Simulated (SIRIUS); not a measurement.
AlCl:

```
Al Cl
1.0
     0.00000    2.84863    2.84863
     2.84863    0.00000    2.84863
     2.84863    2.84863    0.00000
Al Cl
1 1
Direct
  0.50000 0.50000 0.50000
  0.00000 0.00000 0.00000
```

The cell was built by a generator and needn't be a form met in nature.

Base run:

* Program: SIRIUS 7.10.0
* Functional: PBEsol
* Potentials or basis: PseudoDojo 0.4.1 PBE standard (scalar relativistic)
* Cutoff: 807 eV
* Density cutoff: 3227 eV
* k mesh: 8 × 8 × 8
* Occupations: fermi-dirac, width 0.05 eV
* Spin: no spin polarisation

Its results: band gap on the k mesh 0.70 eV; pressure 3.4 GPa.

Question: After a change of settings the same cell gave: band gap on the k mesh 0.41 eV; pressure 7.0 GPa. Which change was it?
A. functional from PBEsol to AM05; libxc names from ["XC_GGA_X_PBE_SOL", "XC_GGA_C_PBE_SOL"] to ["XC_GGA_X_AM05", "XC_GGA_C_AM05"]
B. functional from PBEsol to PW91; libxc names from ["XC_GGA_X_PBE_SOL", "XC_GGA_C_PBE_SOL"] to ["XC_GGA_X_PW91", "XC_GGA_C_PW91"]
C. functional from PBEsol to SOGGA; libxc names from ["XC_GGA_X_PBE_SOL", "XC_GGA_C_PBE_SOL"] to ["XC_GGA_X_SOGGA", "XC_GGA_C_PBE"]
D. functional from PBEsol to RPBE; libxc names from ["XC_GGA_X_PBE_SOL", "XC_GGA_C_PBE_SOL"] to ["XC_GGA_X_RPBE", "XC_GGA_C_PBE"]

Answer: D.

Caveats: the potentials were made for another functional, which shifts forces and pressure.

Runs at the PBE level aren't shown here.

Run times: 10 timed runs behind this (inputs of 2 atoms) needed 15 to 16 s of wall time each (median 16 s), on one thread of Arm Neoverse V2. Among them: PBEsol single point, 15 s; SOGGA single point, 15 s; AM05 single point, 16 s; PW91 single point, 16 s; RPBE single point, 16 s. Each time covers all that its run computed. The hosts were shared with other jobs.
